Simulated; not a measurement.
The cell below belongs to a search over invented structures; it isn't taken from experiment.

Input and command of a plane-wave DFT calculation:

```yaml
crystal:
  lattice:
    - [7.8210641864, 0.0, 0.0]
    - [0.0, 7.8210641864, 0.0]
    - [0.0, 0.0, 4.425532418]
  atoms:
    - { symbol: In, position: [0.0, 0.5, 0.5] }
    - { symbol: In, position: [0.5, 0.0, 0.5] }
    - { symbol: Te, position: [0.0, 0.0, 0.0] }
    - { symbol: Br, position: [0.2507026279, 0.2507026279, 0.0] }
    - { symbol: Br, position: [0.7492973721, 0.2507026279, 0.0] }
    - { symbol: Br, position: [0.7492973721, 0.7492973721, 0.0] }
    - { symbol: Br, position: [0.2507026279, 0.7492973721, 0.0] }
basis:
  ecutwfc: 420
kpoints:
  mp_grid: { grid: [4, 4, 6] }
hamiltonian:
  xc: pbe
scf:
  occupations: { method: gaussian, width: 0.02 }
output:
  forces: true
  stress: true
  eigenvalues: true
  write_density: true
  write_potential: true
  elf: true
  volumetric_format: npy
relax:
  adjacent_minimum: "off"
  f_tol: 0.01
  max_steps: 80
  cell: { stress_tol: 0.05 }
```

```bash
dft run input.yaml --threads 1 --pin off --max-ram 2560MiB --backend cpu --events-out ev --progress --plain --runs-dir out
```

Processor: AMD EPYC (Zen 3), 1 thread, on a host shared with other jobs.

Problem. How long does it run, and how much memory does it take?

Solution. About 3.5 min, peak memory 0.62 GiB. It solves 42 bands at 24 k points (after reduction by symmetry) with about 5199 plane waves (on the last cell), in 25 SCF iterations over 4 ionic steps.
